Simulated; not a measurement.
# TiO (P-6m2): single point with PBEsol+U

Aim: the single point of TiO with PBEsol+U.

Everything below comes from runs of the program. Logs are shortened: lines on timing, memory, paths and dates and some standing lists are left out, and cuts for length are marked.

## 1. The cell of the first run

Symmetry: P-6m2, No. 187, hexagonal system. Conventional cell: a = 3.009 Å, b = 3.009 Å, c = 2.937 Å, α = 90.00°, β = 90.00°, γ = 120.00°. Ti (site symmetry -6m2) is surrounded by 6 O at 2.27 Å. O (site symmetry -6m2) is surrounded by 6 Ti at 2.27 Å.

The cell comes from a database or a generator and needn't be the stable form of this composition.

## 2. Single point, PBEsol+U, collinear spin, antiferromagnetic start (another cell of the same crystal, with 4 atoms)

input.yaml reads:

```yaml
crystal:
  lattice:
    - [-1.50471708, 2.60624643, 2.93705863]
    - [3.00943415, 0.0, 2.93705863]
    - [1.50471707, 2.60624643, 0.0]
  atoms:
    - { symbol: Ti, position: [0.0, 0.0, 0.0], spin: 1.0 }
    - { symbol: Ti, position: [0.5, 0.5, 0.5], spin: -1.0 }
    - { symbol: O, position: [0.0833333333, 0.4166666667, 0.25] }
    - { symbol: O, position: [0.5833333333, 0.9166666667, 0.75] }
hamiltonian:
  xc: pbesol
  pseudopotentials: { kind: paw }
  hubbard: { sites: [{ species: Ti, l: d, u_eff: 4.0 }] }
magnetization:
  spin_polarized: true
kpoints:
  mp_grid: { grid: [7, 7, 7] }
scf:
  occupations: { method: gaussian, width: 0.05 }
output:
  forces: true
  stress: true
  eigenvalues: true
  write_density: true
  write_potential: true
  elf: true
  volumetric_format: npy
```

Potentials or basis: built-in PAW.

On the command line:

```console
$ dft run input.yaml --threads 2 --pin off --max-ram 5632MiB --backend cpu --events-out ev --progress --plain --runs-dir out
```

The program printed:

```text
Warning: RAYON_NUM_THREADS=2 ignored (pool sized by the plan → 2); use --threads N
Ti: projections on atomic orbitals take those of the free atom [Ne] 3s2 3p6 3d2 4s2, of charge +0.00 (hamiltonian.pseudopotentials.projection_atoms); the dataset's partial waves leave at most 4.1e-7 of an orbital's norm unspanned inside its sphere
O: projections on atomic orbitals take those of the free atom [He] 2s2 2p4, of charge +0.00 (hamiltonian.pseudopotentials.projection_atoms); the dataset's partial waves leave at most 1.9e-8 of an orbital's norm unspanned inside its sphere
Engine: dft, aarch64-unknown-linux-gnu
Pseudopotentials: kind: paw
Pseudopotential: Ti, paw, valence charge 12, recommended cutoff 420 eV (normal), Ti.paw
Pseudopotential: O, paw, valence charge 6, recommended cutoff 420 eV (normal), O.paw
Functional definition: PBEsol
  exchange = pbesol_x
  correlation = pbesol_c
Crystal: 4 atoms, lattice volume = 46.073 Å³
Basis set: ecut = 420 eV, 857 PW (Γ), exchange–correlation on 60×60×48 points (8 copies of the dense FFT grid, shifted against one another)
Bands: 23, of which v1, the nominal top of the filled ones, is band 18 counted from 1 (17 counted from 0)
Symmetry: 4 space group operations
Space group: Imm2 (ITA 44), of the structure as read, at distance tolerance 3.6e-5 Å
Magnetic group: BNS 44.234 (UNI 332), of the structure as read, at distance tolerance 3.6e-5 Å
k-points: 64 of 343 (time reversal used)
Non-local potential: Ti, projectors of the file, l = 0: 3, l = 1: 2, l = 2: 3, l = 3: 1
Non-local potential: O, projectors of the file, l = 0: 2, l = 1: 2, l = 2: 1
PAW form: soft (Blöchl's): semilocal exchange-correlation on the pseudo side does not see the compensation charge
PAW frozen core: Ti, regenerated for the run's functional, and the local potential with it (the file was generated under x = pbe(κ = 0.804, μ = 0.2195149727645171), c = pbe(β = 0.06672455060314922))
PAW frozen core: O, regenerated for the run's functional, and the local potential with it (the file was generated under x = pbe(κ = 0.804, μ = 0.2195149727645171), c = pbe(β = 0.06672455060314922))
PAW one-centre angular grid: Ti, 590 points (default); XC on 64 Gauss nodes
PAW one-centre angular grid: O, 110 points (default); XC on 64 Gauss nodes
Initial density: superposition of atomic densities (chi_scale 0.1, normalization cell, long waves kept (reshape's long-wave potential 0.00 eV rms))
Starting moments: Σ|m| = 2 μB on 2 of 4 sites
Starting magnetic order: antiferromagnet; a translation exchanges its spin sublattices: spin-degenerate at every k-point
Initial wavefunctions: pseudopotential atomic-orbital guess
Functional: x = pbesol(κ = 0.804, μ = 0.12345679012345678), c = pbesol(β = 0.046)
SCF iter   1: F=—  HF=-6066.485337 eV  |F-HF|=—  |Δ(HF+E_count)|=         —  Δρ=5.73e-2 (↑5.73e-2 ↓5.73e-2)  dr2=4.90e0  dr2_m=9.90e-2  M=0.000 μB ∫|m|=2.031 μB  β_m=1.00  ethr=3.10e-3  ⟨swp⟩=4.6  Hψ=5256  notcnv=0
preconditioner: auto → none  [insulator: Δε(μ)=0.085 eV  Ē_g=8.324 eV  σ=0.050 eV  W_gap=0.67  n_scr=16 (ndim 8)  ℏωp=24.5 eV  f_vac=0.000  D(μ)=0.52/eV (n_scr^D=0)  ε∞_Penn≈9.6]
SCF iter   2: F=—  HF=-6066.324908 eV  |F-HF|=—  |Δ(HF+E_count)|=   1.60e-1  Δρ=2.36e-2 (↑2.36e-2 ↓2.36e-2)  dr2=7.45e-1  dr2_m=1.30e-2  M=0.000 μB ∫|m|=2.076 μB  β_m=1.00  ethr=3.10e-3  ⟨swp⟩=2.8  Hψ=3037  notcnv=0  defer=57
SCF iter   3: F=—  HF=-6066.544130 eV  |F-HF|=—  |Δ(HF+E_count)|=   2.19e-1  Δρ=1.58e-2 (↑1.58e-2 ↓1.58e-2)  dr2=1.21e-1  dr2_m=2.74e-2  M=0.000 μB ∫|m|=2.346 μB  β_m=1.00  ethr=2.07e-3  ⟨swp⟩=2.5  Hψ=2619  notcnv=0  defer=54
SCF iter   4: F=—  HF=-6066.805098 eV  |F-HF|=—  |Δ(HF+E_count)|=   2.61e-1  Δρ=6.66e-3 (↑6.66e-3 ↓6.66e-3)  dr2=1.50e-2  dr2_m=9.36e-3  M=0.000 μB ∫|m|=2.520 μB  β_m=1.00  ethr=3.35e-4  ⟨swp⟩=2.7  Hψ=2381  notcnv=0  defer=54
SCF iter   5: F=—  HF=-6066.969116 eV  |F-HF|=—  |Δ(HF+E_count)|=   1.64e-1  Δρ=5.19e-3 (↑5.19e-3 ↓5.19e-3)  dr2=8.98e-3  dr2_m=6.97e-3  M=0.000 μB ∫|m|=2.666 μB  β_m=1.00  ethr=4.17e-5  ⟨swp⟩=2.9  Hψ=2936  notcnv=0  defer=55
SCF iter   6: F=—  HF=-6067.084660 eV  |F-HF|=—  |Δ(HF+E_count)|=   1.16e-1  Δρ=3.64e-3 (↑3.64e-3 ↓3.64e-3)  dr2=4.51e-3  dr2_m=3.63e-3  M=0.000 μB ∫|m|=2.775 μB  β_m=0.30  ethr=2.49e-5  ⟨swp⟩=2.2  Hψ=2626  notcnv=0  defer=56
Mixer restart at iter 6: flushing history
spin-set hold released at iteration 6 (site moments contracting): the magnetisation degrees of freedom join the quasi-Newton model from the next iteration; the mixer history was flushed
SCF iter   7: F=—  HF=-6067.168423 eV  |F-HF|=—  |Δ(HF+E_count)|=   8.38e-2  Δρ=4.77e-3 (↑4.77e-3 ↓4.77e-3)  dr2=4.78e-3  dr2_m=7.44e-3  M=0.000 μB ∫|m|=2.852 μB  β_m=0.48  ethr=1.25e-5  ⟨swp⟩=2.1  Hψ=2177  notcnv=0  defer=56
SCF iter   8: F=—  HF=-6067.330829 eV  |F-HF|=—  |Δ(HF+E_count)|=   1.62e-1  Δρ=5.84e-3 (↑5.84e-3 ↓5.84e-3)  dr2=4.64e-2  dr2_m=2.92e-3  M=0.000 μB ∫|m|=3.035 μB  β_m=0.53  ethr=1.25e-5  ⟨swp⟩=2.6  Hψ=3440  notcnv=0  defer=64
SCF iter   9: F=—  HF=-6067.343062 eV  |F-HF|=—  |Δ(HF+E_count)|=   1.22e-2  Δρ=3.58e-3 (↑3.58e-3 ↓3.58e-3)  dr2=9.69e-3  dr2_m=2.41e-3  M=0.000 μB ∫|m|=3.142 μB  β_m=0.59  ethr=1.25e-5  ⟨swp⟩=2.8  Hψ=3184  notcnv=0  defer=64
SCF iter  10: F=—  HF=-6067.349559 eV  |F-HF|=—  |Δ(HF+E_count)|=   6.50e-3  Δρ=2.34e-3 (↑2.34e-3 ↓2.34e-3)  dr2=1.72e-3  dr2_m=1.58e-3  M=0.000 μB ∫|m|=3.133 μB  β_m=0.80  ethr=1.25e-5  ⟨swp⟩=2.1  Hψ=2496  notcnv=0  defer=63
[... 74 lines left out ...]
SCF 2 converged in 8 iterations: F = -6067.675550 eV  dr2 = 9.20e-9
the translation (0.5, 0.5, 0.5) carries every atom to within crystal.symmetry.tolerance of an atom of its element with the starting moment reversed, but both spin channels are solved: the run starts from a saved state that isn't shown to keep it, or this solve from the single point that its walk made first
iter 1 solved again at ethr=2.56e-11 eV; its pass at ethr=3.10e-3 eV (dr2=9.20e-9 eV) is discarded
SCF iter   1: F=—  HF=-6067.675550 eV  |F-HF|=—  |Δ(HF+E_count)|=         —  Δρ=3.30e-6 (↑3.30e-6 ↓3.30e-6)  dr2=9.21e-9  dr2_m=1.85e-9  M=0.000 μB ∫|m|=3.249 μB  β_m=0.30  ethr=2.56e-11  ⟨swp⟩=1.0  Hψ=22726  notcnv=0
preconditioner: auto → none  [insulator: Δε(μ)=1.186 eV  Ē_g=10.111 eV  σ=0.050 eV  W_gap=1.00  n_scr=16 (ndim 8)  ℏωp=24.5 eV  f_vac=0.000  D(μ)=0.00/eV (n_scr^D=0)  ε∞_Penn≈6.9]
SCF iter   2: F=-6067.675550 eV  HF=-6067.675550 eV  |F-HF|=3.11e-9  |Δ(HF+E_count)|=  4.73e-11  Δρ=2.12e-6 (↑2.12e-6 ↓2.12e-6)  dr2=1.21e-9  dr2_m=1.35e-9  M=0.000 μB ∫|m|=3.249 μB  ethr=2.56e-11  ⟨swp⟩=7.5  Hψ=23314  notcnv=0
SCF 3 converged in 2 iterations: F = -6067.675550 eV  dr2 = 1.21e-9
the translation (0.5, 0.5, 0.5) carries every atom to within crystal.symmetry.tolerance of an atom of its element with the starting moment reversed, but both spin channels are solved: the run starts from a saved state that isn't shown to keep it, or this solve from the single point that its walk made first
iter 1 solved again at ethr=3.35e-12 eV; its pass at ethr=2.78e-6 eV (dr2=1.21e-9 eV) is discarded
SCF iter   1: F=—  HF=-6067.675550 eV  |F-HF|=—  |Δ(HF+E_count)|=         —  Δρ=2.12e-6 (↑2.12e-6 ↓2.12e-6)  dr2=1.21e-9  dr2_m=1.35e-9  M=0.000 μB ∫|m|=3.249 μB  ethr=3.35e-12  ⟨swp⟩=1.0  Hψ=27934  notcnv=0
SCF iter   2: F=—  HF=-6067.453907 eV  |F-HF|=—  |Δ(HF+E_count)|=   2.22e-1  Δρ=8.75e-3 (↑8.75e-3 ↓8.75e-3)  dr2=2.91e-2  dr2_m=1.98e-2  M=0.000 μB ∫|m|=3.345 μB  ethr=2.78e-6  ⟨swp⟩=1.2  Hψ=35488  notcnv=0
SCF iter   3: F=—  HF=-6067.667478 eV  |F-HF|=—  |Δ(HF+E_count)|=   2.14e-1  Δρ=1.29e-3 (↑1.29e-3 ↓1.29e-3)  dr2=6.28e-4  dr2_m=4.05e-4  M=0.000 μB ∫|m|=3.246 μB  ethr=1.45e-5  ⟨swp⟩=1.0  Hψ=17424  notcnv=0
SCF iter   4: F=—  HF=-6067.675539 eV  |F-HF|=—  |Δ(HF+E_count)|=   8.06e-3  Δρ=1.16e-4 (↑1.16e-4 ↓1.16e-4)  dr2=1.09e-5  dr2_m=1.20e-6  M=0.000 μB ∫|m|=3.249 μB  ethr=2.78e-6  ⟨swp⟩=1.0  Hψ=12236  notcnv=0
SCF converged after 2 iterations
Stability not told: the lowest value that the SCF's own minimisation read on its close, 1.0e-1 (residual 5.7e-3), is positive but too near zero to vouch for directions that it does not look along: no lower mode is shown, and none is ruled out
Magnetization: 0.0000 μB (18.0000 up, 18.0000 down)
Absolute magnetization: 3.2511 μB (∫|ρ↑−ρ↓|, with the PAW one-centre terms)
Spin contamination: 1.6474 ħ² per cell (⟨S²⟩ above its minimum at these occupations)
Per-site moments (μB) at R_I (Å): [(1.2405450897496433, 0.938424020844473), (-1.2405450896387655, 0.9384240208444732), (3.2357711881103274e-10, 0.9384240208444732), (3.235768239727869e-10, 0.938424020844473)]
Free energy (F): -6067.675550 eV
Harris-Foulkes:  -6067.675550 eV  (|F-HF|=3.11e-9)
Internal energy: -6067.675550 eV  (E = F + TS)
E sigma→0 (E₀):  -6067.675550 eV
Fermi energy:    13.576929 eV
--- Per-component energies (eV) ---
  E_band       = -285.948489
  E_kinetic    = 892.624576
  E_local      = -2094.012998  (includes V_loc(G=0)·N_el)
  E_nonlocal   = 121.449828
  E_hartree    = 820.602890
  E_xc         = -338.455663
  E_vxc        = -429.165459  (∫ρ·V_xc dr)
  E_hubbard    = 3.782591  (on-site DFT+U / exact-exchange correction)
  E_vhub       = -2.904802  (the Hubbard potential's part of the band-sum identity)
  E_paw        = -2352.131141  (= ΣΔE_a)
  E_vpaw       = -415.151240  (= ΣTr[D̂ρ^β])
  E_aug_tail   = 0.005209  (compensation charges beyond the density's cutoff)
  E_ewald      = -3121.890186
  E_core_change = 0.349344  (= ΣΔE_core)
  E_smearing   = -0.000000  (= −TS)
  E_closure    = 0.000000  (closes the sum)
  Σ components = -6067.675550   (vs F -6067.675550, Δ=0.00e0)
--- Forces (eV/Å), atoms counted from 1 ---
  atom   1  Ti     0.19175784     0.31283383    -0.00000000
  atom   2  Ti     0.19175768     0.31283395    -0.00000000
  atom   3  O     -0.19175309    -0.31282021    -0.00000000
  atom   4  O     -0.19175309    -0.31282021     0.00000000
  max |Σ_I F_I| component: 2.73e-5 eV/Å
--- Stress (GPa, compression-positive) ---
       -4.198603       1.005230       0.000000
        1.005408      -7.592047      -0.000000
        0.000000      -0.000000     -16.117952
  P = ⅓ Tr σ = -9.3029 GPa (-93.029 kbar)
--- Band table (eV; the first three rows and the last of 200) ---
  k-point 0 ↑: bands = ["-44.0758", "-42.7124", "-20.4855", "-20.4805", "-20.3761", "-19.2264", "-19.1303", "-18.8481", "-6.3216", "-5.1722", "7.0722", "7.5311", "8.8650", "9.1160", "9.4879", "9.6061", "10.7508", "12.7941", "14.1694", "15.6193", "16.4527", "16.5468", "17.1137"]
  k-point 1 ↑: bands = ["-44.0697", "-42.7084", "-20.5019", "-20.4764", "-20.4016", "-19.2729", "-19.1293", "-18.8580", "-6.1541", "-5.1692", "7.1457", "7.4896", "8.6850", "8.7729", "9.1775", "9.3822", "11.1680", "12.7427", "15.0778", "15.6407", "16.4215", "16.6381", "17.2207"]
  k-point 2 ↑: bands = ["-44.0564", "-42.6968", "-20.6005", "-20.4568", "-20.4057", "-19.3845", "-19.1255", "-18.8738", "-5.7625", "-5.1660", "7.3343", "7.5145", "7.8294", "8.3900", "8.6408", "9.3052", "11.7146", "12.7264", "15.4862", "16.2282", "16.5188", "16.9920", "17.4188"]
  k-point 99 ↓: bands = ["-44.0478", "-42.6999", "-20.6200", "-20.4862", "-20.4111", "-19.3720", "-19.1108", "-18.8804", "-5.4936", "-5.2233", "6.7522", "6.9198", "8.0773", "8.9858", "9.0705", "9.1906", "11.5412", "12.2633", "15.5174", "16.2821", "16.5190", "16.8340", "17.3627"]
Occupation matrices written to <dir>
```

It took 2.8 min on 2 threads of Arm Neoverse V1, shared host; peak memory 0.9 GiB.

Results:

```
Free energy            : -6067.6755 eV
Pressure               : -9.3 GPa
Largest force          : 0.367 eV/Å
Band gap on the k mesh : 1.19 eV
Net moment             : 0.00 μB per cell
Absolute moment        : 3.25 μB per cell
Site moments           : Ti +1.24, -1.24; O +0.00 μB
```

Forces in eV/Å, atoms in the order of the input:
```
Ti   0.192  0.313  0.000
Ti   0.192  0.313  0.000
O   -0.192 -0.313  0.000
O   -0.192 -0.313  0.000
```

Stress tensor (GPa, compression positive):
```
 -4.20   1.01   0.00
  1.01  -7.59   0.00
  0.00   0.00 -16.12
```

Eigenvalues of the final occupation matrices:
```csv
site,spin,trace,eigenvalues
site 1,1,2.14,0.12 0.12 0.12 0.87 0.90
site 1,2,0.48,0.08 0.10 0.10 0.10 0.10
site 2,1,0.48,0.08 0.10 0.10 0.10 0.10
site 2,2,2.14,0.12 0.12 0.12 0.87 0.90
```

Caveat: the magnetic or orbital state may not be the lowest; odd divisions of the mesh miss points on the zone boundary, where band edges often lie, so the gap on the mesh can be too wide; the pressure holds a Pulay correction of +0.6 GPa for the finite cutoff; the PAW data sets come from PBE, with cores solved anew for the run's functional, which leaves a small shift of forces and pressure. The state reached can hang on the start; a lower one may exist.
